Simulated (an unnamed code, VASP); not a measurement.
**One calculation of WS2, two programs**

```
CELL_PARAMETERS angstrom
0.00000 3.00794 3.00794
3.00794 0.00000 3.00794
3.00794 3.00794 0.00000
ATOMIC_POSITIONS crystal
W 0.00000 0.00000 0.00000
S 0.25000 0.25000 0.25000
S 0.75000 0.75000 0.75000
```

Measurements of this composition are mostly on another form, of space group No. 194.

Alike in both runs: task single point; functional PBEsol; k mesh 6 × 6 × 6; occupations gaussian, width 0.05 eV; collinear spin, ferromagnetic start; Hubbard terms W d U = 5 eV.

```csv
,VASP,unnamed code
version,VASP 6.6.1,unnamed code
potentials or method,"VASP PAW PBE potentials, release 64 (W_sv, S)",unnamed-code PAW
plane-wave cutoff (eV),520,420
valence electrons in the cell,26,26
```

|  | VASP | unnamed code | unnamed code less VASP |
| --- | --- | --- | --- |
| gap on the k mesh at the Fermi level (eV) | none | 0.04 | - |
| pressure (GPa) | -2.7 | -3.7 | -0.97 |
| net moment per atom (μB) | 0.65 | 0.66 | +0.011 |
| size of the moment on the site where the two differ most (μB) | 1.78 | 1.60 | -0.187 |

Site moments also hang on the region over which each program counts them. The programs project onto different local orbitals, so the same U acts differently. A gap of «none» marks a metal or a gap that the smearing closes.

Caveats: the PAW data sets were made with another functional, which shifts forces and pressure a little (VASP); the magnetic or orbital state may not be the lowest (unnamed code); spin-orbit coupling is left out, which moves the levels of the heavy elements (unnamed code); the PAW data sets come from PBE, with cores solved anew for the run's functional, which leaves a small shift of forces and pressure (unnamed code). The state reached can hang on the start; a lower one may exist. The runs have no spin-orbit coupling, so splittings on W are missing.

Cost of the runs:

|  | VASP | unnamed code |
| --- | --- | --- |
| wall time | not given | 1.9 s |
| run on | 1 core | 2 threads |
| processor | Intel Xeon Platinum 8488C (Sapphire Rapids) | Arm Neoverse V2 |
| launch command | `mpirun -np 1 vasp_std > vasp.out` | `dft run input.yaml --threads 2 --pin off --max-ram 5632MiB --backend cpu --events-out ev --progress --plain --runs-dir out` |

Each time is that of a single run on a shared host, so it is rough. A time includes anything else that the run computed. The unnamed code was a development build.
